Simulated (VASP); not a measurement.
# TiSi (P2_13) in VASP: relaxation of cell and atoms with PBE

Aim: the relaxation of cell and atoms of TiSi with PBE.

All numbers are computed with VASP 6.6.1; they aren't measurements. Logs are shortened: lines on timing, memory, paths and dates and some standing lists are left out, and cuts for length are marked.

## 1. Starting point

It takes space group P2_13 (No. 198, cubic). The conventional cell has a = 4.820 Å, b = 4.820 Å, c = 4.820 Å, α = 90.00°, β = 90.00°, γ = 90.00°. Around Ti (site symmetry 3) lie 7 Si at 2.46 to 2.70 Å. Around Si (site symmetry 3) lie 7 Ti at 2.46 to 2.70 Å.

The cell was built by a generator and needn't be a form met in nature.

## 2. Relaxation of cell and atoms, PBE

Input file INCAR:

```
SYSTEM = TiSi
  ALGO = Fast
  EDIFF = 1E-4
  EDIFFG = -0.08
  ENCUT = 520
  GGA = PE
  IBRION = 2
  ISIF = 3
  ISMEAR = 0
  KPAR = 2
  LASPH = .True.
  LCHARG = .False.
  LREAL = .False.
  LWAVE = .False.
  NELM = 60
  NSW = 24
  PREC = Normal
  SIGMA = 0.15
```

Input file KPOINTS:

```
k-points
0
Gamma
  4 4 4
  0 0 0
```

Input file POSCAR:

```
TiSi
1.0
    4.8200000000      0.0000000000      0.0000000000
    0.0000000000      4.8200000000      0.0000000000
    0.0000000000      0.0000000000      4.8200000000
Ti Si
4 4
Direct
    0.1370000000      0.1370000000      0.1370000000
    0.3630000000      0.8630000000      0.6370000000
    0.8630000000      0.6370000000      0.3630000000
    0.6370000000      0.3630000000      0.8630000000
    0.8420000000      0.8420000000      0.8420000000
    0.6580000000      0.1580000000      0.3420000000
    0.1580000000      0.3420000000      0.6580000000
    0.3420000000      0.6580000000      0.1580000000
```

Potentials or basis: VASP PAW PBE potentials, release 64 (Ti_sv, Si).

On the command line:

```bash
cat potpaw_PBE.64/Ti_sv/POTCAR potpaw_PBE.64/Si/POTCAR > POTCAR
mpirun -np 2 vasp_std > vasp.out
```

OUTCAR:

```text
SYSTEM = TiSi
   EDIFF = 1E-4
   EDIFFG = -0.08
   ENCUT = 520
   GGA = PE
   IBRION = 2
   ISIF = 3
   ISMEAR = 0
   LASPH = .True.
   LREAL = .False.
   NELM = 60
   NSW = 24
   PREC = Normal

 ion  position               nearest neighbor table
   1  0.137  0.137  0.137-   5 2.46   6 2.51   7 2.51   8 2.51   8 2.70   7 2.70   6 2.70
   2  0.363  0.863  0.637-   6 2.46   5 2.51   7 2.51   8 2.51   8 2.70   7 2.70   5 2.70
   3  0.863  0.637  0.363-   7 2.46   6 2.51   5 2.51   8 2.51   6 2.70   5 2.70   8 2.70
   4  0.637  0.363  0.863-   8 2.46   6 2.51   7 2.51   5 2.51   7 2.70   6 2.70   5 2.70
   5  0.842  0.842  0.842-   1 2.46   2 2.51   3 2.51   4 2.51   4 2.70   3 2.70   2 2.70   6 2.99
                             7 2.99   8 2.99   6 2.99   7 2.99   8 2.99
   6  0.658  0.158  0.342-   2 2.46   1 2.51   3 2.51   4 2.51   4 2.70   3 2.70   1 2.70   8 2.99
                             5 2.99   5 2.99   8 2.99   7 2.99   7 2.99
   7  0.158  0.342  0.658-   3 2.46   2 2.51   1 2.51   4 2.51   2 2.70   1 2.70   4 2.70   8 2.99
                             5 2.99   8 2.99   5 2.99   6 2.99   6 2.99
   8  0.342  0.658  0.158-   4 2.46   2 2.51   3 2.51   1 2.51   3 2.70   2 2.70   1 2.70   7 2.99
                             5 2.99   7 2.99   6 2.99   6 2.99   5 2.99

  LATTYP: Found a simple cubic cell.
 ALAT       =     4.8200000000

  Lattice vectors:

 A1 = (   4.8200000000,   0.0000000000,   0.0000000000)
 A2 = (   0.0000000000,   4.8200000000,   0.0000000000)
 A3 = (   0.0000000000,   0.0000000000,   4.8200000000)

Analysis of symmetry for initial positions (statically):
=====================================================================
 Subroutine PRICEL returns:
 Original cell was already a primitive cell.

 Routine SETGRP: Setting up the symmetry group for a
 simple cubic supercell.

 Subroutine GETGRP returns: Found 12 space group operations
 (whereof  3 operations were pure point group operations)
 out of a pool of 48 trial point group operations.

The static configuration has the point symmetry C_3 .
 The point group associated with its full space group is T   .

Analysis of symmetry for dynamics (positions and initial velocities):
=====================================================================
 Subroutine PRICEL returns:
 Original cell was already a primitive cell.

 Routine SETGRP: Setting up the symmetry group for a
 simple cubic supercell.

 Subroutine GETGRP returns: Found 12 space group operations
 (whereof  3 operations were pure point group operations)
 out of a pool of 48 trial point group operations.

The dynamic configuration has the point symmetry C_3 .
 The point group associated with its full space group is T   .

 Subroutine INISYM returns: Found 12 space group operations
 (whereof  3 operations are pure point group operations),
 and found     1 'primitive' translations

----------------------------------------------------------------------------------------

                                     Primitive cell

  volume of cell :     111.9802

  direct lattice vectors                    reciprocal lattice vectors
     4.820000000  0.000000000  0.000000000     0.207468880  0.000000000  0.000000000
     0.000000000  4.820000000  0.000000000     0.000000000  0.207468880  0.000000000
     0.000000000  0.000000000  4.820000000     0.000000000  0.000000000  0.207468880

  length of vectors
     4.820000000  4.820000000  4.820000000     0.207468880  0.207468880  0.207468880

  position of ions in fractional coordinates (direct lattice)
     0.137000000  0.137000000  0.137000000
     0.363000000  0.863000000  0.637000000
     0.863000000  0.637000000  0.363000000
     0.637000000  0.363000000  0.863000000
     0.842000000  0.842000000  0.842000000
     0.658000000  0.158000000  0.342000000
     0.158000000  0.342000000  0.658000000
     0.342000000  0.658000000  0.158000000

  ion indices of the primitive-cell ions
   primitive index   ion index
                 1           1
                 2           2
                 3           3
                 4           4
                 5           5
                 6           6
                 7           7
                 8           8

----------------------------------------------------------------------------------------

 KPOINTS: k-points

Automatic generation of k-mesh.
 Grid dimensions read from file:
 generate k-points for:    4    4    4

 Generating k-lattice:

  Cartesian coordinates                     Fractional coordinates (reciprocal lattice)
     0.051867220  0.000000000  0.000000000     0.250000000  0.000000000  0.000000000
     0.000000000  0.051867220  0.000000000     0.000000000  0.250000000  0.000000000
     0.000000000  0.000000000  0.051867220     0.000000000  0.000000000  0.250000000

  Length of vectors
     0.051867220  0.051867220  0.051867220

  Shift w.r.t. Gamma in fractional coordinates (k-lattice)
     0.000000000  0.000000000  0.000000000

 Subroutine IBZKPT returns following result:
 ===========================================

 Found     11 irreducible k-points:

 Following reciprocal coordinates:
            Coordinates               Weight
  0.000000  0.000000  0.000000      1.000000
  0.250000  0.000000  0.000000      6.000000
  0.500000  0.000000  0.000000      3.000000
  0.250000  0.250000  0.000000     12.000000
  0.500000  0.250000  0.000000      6.000000
 -0.250000  0.500000  0.000000      6.000000
  0.500000  0.500000  0.000000      3.000000
  0.250000  0.250000  0.250000      8.000000
  0.500000  0.250000  0.250000     12.000000
  0.500000  0.500000  0.250000      6.000000
  0.500000  0.500000  0.500000      1.000000
   k-points           NKPTS =     11   k-points in BZ     NKDIM =     11   number of bands    NBANDS=     38
   number of dos      NEDOS =    301   number of ions     NIONS =      8
   total plane-waves  NPLWV =  21952
   dimension x,y,z NGX =    28 NGY =   28 NGZ =   28
   dimension x,y,z NGXF=    56 NGYF=   56 NGZF=   56
   ions per type =               4   4
   NGX,Y,Z   is equivalent  to a cutoff of   9.66,  9.66,  9.66 a.u.
   NGXF,Y,Z  is equivalent  to a cutoff of  19.31, 19.31, 19.31 a.u.
 SYSTEM =  TiSi
   PREC   = normal    normal or accurate (medium, high low for compatibility)
   ISTART =      0    job   : 0-new  1-cont  2-samecut
   ICHARG =      2    charge: 1-file 2-atom 10-const
   ISPIN  =      1    spin polarized calculation?
   LNONCOLLINEAR =      F non collinear calculations
   LSORBIT =      F    spin-orbit coupling
   LASPH  =      T    aspherical Exc in radial PAW
   ENCUT  =  520.0 eV  38.22 Ry    6.18 a.u.   8.96  8.96  8.96*2*pi/ulx,y,z
   NELM   =     60;   NELMIN=  2; NELMDL= -5     # of ELM steps
   EDIFF  = 0.1E-03   stopping-criterion for ELM
   LREAL  =      F    real-space projection
   EDIFFG = -.8E-01   stopping-criterion for IOM
   NSW    =     24    number of steps for IOM
   IBRION =      2    ionic relax: 0-MD 1-quasi-New 2-CG
   NFREE  =      1    steps in history (QN), initial steepest desc. (CG)
   ISIF   =      3    stress and relaxation
   ISYM   =      2    0-nonsym 1-usesym 2-fastsym
   POTIM  = 0.5000    time-step for ionic-motion
   TEBEG  =    0.0;   TEEND  =   0.0 temperature during run
   PSTRESS=    0.0 pullay stress
   NELECT =      64.0000    total number of electrons
   NUPDOWN=      -1.0000    fix difference up-down
   EMIN   =  10.00;   EMAX   =-10.00  energy-range for DOS
   EFERMI =   0.00;   METHOD = LEGACY
   ISMEAR =     0;   SIGMA  =   0.15  broadening in eV -4-tet -1-fermi 0-gaus
   EFERMI_NEDOS =   21; number of points for ismear=-14 and -15
   IALGO  =     68    algorithm
   IMIX   =      4    mixing-type and parameters
     AMIX     =   0.40;   BMIX     =  1.00
     AMIX_MAG =   1.60;   BMIX_MAG =  1.00
  volume/ion in A,a.u.               =      14.00        94.46
  Fermi-wavevector in a.u.,A,eV,Ry     =   1.358588  2.567359 25.113109  1.845761
  Thomas-Fermi vector in A             =   2.485409
   LORBIT       =      0    0 simple, 1 ext, 2 COOP (PROOUT), +10 PAW based schemes
   GGA     = PE    functional components
   LHFCALC =     F    Hartree Fock is set to
   AEXX    =    0.0000 exact exchange contribution
   IVDW    =     0    specifies the selected vdW correction
   LEPSILON=     F    determine dielectric tensor
   LRPA    =     F    only Hartree local field effects (RPA)
 conjugate gradient relaxation of ions
 non-spin polarized calculation
 RMM-DIIS sequential band-by-band and
 Gauss-broadening in eV      SIGMA  =   0.15
  energy-cutoff  :      520.00
  volume of cell :      111.98
 maximum number of plane-waves:      3031
   NGX = 17   NGY = 17   NGZ = 17

--------------------------------------- Ionic step        1  -------------------------------------------

 number of electron      63.9999973 magnetization

 Free energy of the ion-electron system (eV)
  ---------------------------------------------------
  ext. energy  EPLUGINS =         0.00000000
  ---------------------------------------------------
  free energy    TOTEN  =       -56.33164112 eV

  energy without entropy =      -56.25651660  energy(sigma->0) =      -56.29407886

------------------------ aborting loop because EDIFF is reached ----------------------------------------

  FORCE on cell =-STRESS in cart. coord.  units (eV):
  Direction    XX          YY          ZZ          XY          YZ          ZX
  --------------------------------------------------------------------------------------
  -------------------------------------------------------------------------------------
  Total       11.4277178     11.4277178     11.4277178     -0.0000000      0.0000000      0.0000000
  in kB      163.5042229    163.5042229    163.5042229     -0.0000000      0.0000000      0.0000000
  external PRESSURE =     163.5042229 kB  Pullay stress =       0.0000000 kB

 VOLUME and BASIS-vectors are now :
 -----------------------------------------------------------------------------
  energy-cutoff  :      520.00
  volume of cell :      111.98
      direct lattice vectors                 reciprocal lattice vectors
     4.820000000  0.000000000  0.000000000     0.207468880  0.000000000  0.000000000
     0.000000000  4.820000000  0.000000000     0.000000000  0.207468880  0.000000000
     0.000000000  0.000000000  4.820000000     0.000000000  0.000000000  0.207468880
[... 295 lines left out ...]
 POSITION                                       TOTAL-FORCE (eV/Angst)
 -----------------------------------------------------------------------------------
      0.70513      0.70513      0.70513         0.080148      0.080148      0.080148
      1.78063      4.26640      3.19090        -0.080148     -0.080148      0.080148
      4.26640      3.19090      1.78063        -0.080148      0.080148     -0.080148
      3.19090      1.78063      4.26640         0.080148     -0.080148     -0.080148
      4.19406      4.19406      4.19406         0.010206      0.010206      0.010206
      3.26323      0.77746      1.70830        -0.010206     -0.010206      0.010206
      0.77746      1.70830      3.26323        -0.010206      0.010206     -0.010206
      1.70830      3.26323      0.77746         0.010206     -0.010206     -0.010206
 -----------------------------------------------------------------------------------
    total drift:                                0.000000      0.000001      0.000000

  FREE ENERGIE OF THE ION-ELECTRON SYSTEM (eV)
  ---------------------------------------------------
  free  energy   TOTEN  =       -56.9767017594 eV

  energy  without entropy=      -56.8950211270  energy(sigma->0) =      -56.93586144

--------------------------------------- Ionic step        9  -------------------------------------------

 number of electron      63.9999844 magnetization

 Free energy of the ion-electron system (eV)
  ---------------------------------------------------
  ext. energy  EPLUGINS =         0.00000000
  ---------------------------------------------------
  free energy    TOTEN  =       -56.97938903 eV

  energy without entropy =      -56.89830210  energy(sigma->0) =      -56.93884557

 E-fermi :   8.8894     XC(G=0): -11.5177

 val. band max:        8.8631393016   @ k =   0.2500   0.2500   0.0000
 cond. band min:       8.9088912614   @ k =   0.2500   0.0000   0.0000
 fundamental gap:      0.0457519598
 Fermi energy:         8.8893512016

 k-point     1 :       0.0000    0.0000    0.0000
  band No.  band energies     occupation
      1     -47.4931      2.00000
      2     -47.4457      2.00000
      3     -47.4457      2.00000
      4     -47.4457      2.00000
      5     -23.8424      2.00000
      6     -23.8424      2.00000
[... 462 lines left out ...]
 POSITION                                       TOTAL-FORCE (eV/Angst)
 -----------------------------------------------------------------------------------
      0.70896      0.70896      0.70896         0.024578      0.024578      0.024578
      1.77497      4.25891      3.19290        -0.024578     -0.024578      0.024578
      4.25891      3.19290      1.77497        -0.024578      0.024578     -0.024578
      3.19290      1.77497      4.25891         0.024578     -0.024578     -0.024578
      4.19202      4.19202      4.19202        -0.009738     -0.009738     -0.009738
      3.25979      0.77585      1.70808         0.009738      0.009738     -0.009738
      0.77585      1.70808      3.25979         0.009738     -0.009738      0.009738
      1.70808      3.25979      0.77585        -0.009738      0.009738      0.009738
 -----------------------------------------------------------------------------------
    total drift:                                0.000000      0.000001     -0.000000

  FREE ENERGIE OF THE ION-ELECTRON SYSTEM (eV)
  ---------------------------------------------------
  free  energy   TOTEN  =       -56.9793890338 eV

  energy  without entropy=      -56.8983020978  energy(sigma->0) =      -56.93884557

 reached required accuracy - stopping structural energy minimisation
```

It took 2.2 min on 2 MPI ranks of AMD EPYC 9R45 (Zen 5), shared host; peak memory 0.15 GiB.

What came out:

- Free energy: -56.9794 eV
- Relaxed volume: 15.33 Å³/atom
- Relaxed cell: a = 4.968 Å, b = 4.968 Å, c = 4.968 Å, α = 90.00°, β = 90.00°, γ = 90.00°
- Space group after relaxing (to 0.05 Å): P2_13 (No. 198)
- Energy gained by relaxing: 81.0 meV/atom
- Ionic steps: 9
- Pressure after relaxing: 0.5 GPa
- Largest force after relaxing: 0.043 eV/Å
- Band gap on the k mesh: none (metal or under the smearing width)

Forces in eV/Å, atoms in the order of the input:
```
Ti   0.025  0.025  0.025
Ti  -0.025 -0.025  0.025
Ti  -0.025  0.025 -0.025
Ti   0.025 -0.025 -0.025
Si  -0.010 -0.010 -0.010
Si   0.010  0.010 -0.010
Si   0.010 -0.010  0.010
Si  -0.010  0.010  0.010
```

The path:
| step | energy change (eV) | largest force (eV/Å) | pressure (GPa) | volume (Å³) |
| --- | --- | --- | --- | --- |
| 1 | 0.0000 | 1.0932 | 16.35 | 111.98 |
| 2 | -0.1076 | 0.2270 | -11.58 | 136.76 |
| 3 | -0.6320 | 0.2787 | -0.74 | 124.12 |
| 4 | -0.6328 | 0.3097 | -0.78 | 123.86 |
| 5 | -0.4873 | 0.6476 | 7.31 | 117.82 |
| 6 | -0.6326 | 0.2764 | -0.54 | 123.61 |
| 7 | -0.6324 | 0.3220 | -0.27 | 123.37 |
| 8 | -0.6451 | 0.1388 | 0.30 | 122.88 |
| 9 | -0.6477 | 0.0426 | 0.53 | 122.61 |

Final structure:
```xyz
8
Lattice="4.9679 0.0000 0.0000 0.0000 4.9679 0.0000 0.0000 0.0000 4.9679" Properties=species:S:1:pos:R:3 pbc="T T T"
Ti    0.7090    0.7090    0.7090
Ti    1.7750    4.2589    3.1929
Ti    4.2589    3.1929    1.7750
Ti    3.1929    1.7750    4.2589
Si    4.1920    4.1920    4.1920
Si    3.2598    0.7759    1.7081
Si    0.7759    1.7081    3.2598
Si    1.7081    3.2598    0.7759
```

Levels at points of the mesh, in eV from the Fermi level:
```tsv
k point	band 30	band 31	band 32	band 33	band 34	band 35
(0.00, 0.00, 0.00)	-0.37	-0.37	-0.37	-0.10	-0.10	-0.10
(0.50, 0.00, 0.00)	-0.56	-0.33	-0.33	0.10	0.10	1.09
(0.50, 0.50, 0.00)	-0.45	0.28	0.28	0.79	0.79	1.10
(0.50, 0.50, 0.50)	-0.71	-0.71	-0.71	1.49	1.49	1.49
```

Caveat: the relaxation stopped at a loose force limit of 0.08 eV/Å, so its end isn't a converged minimum.
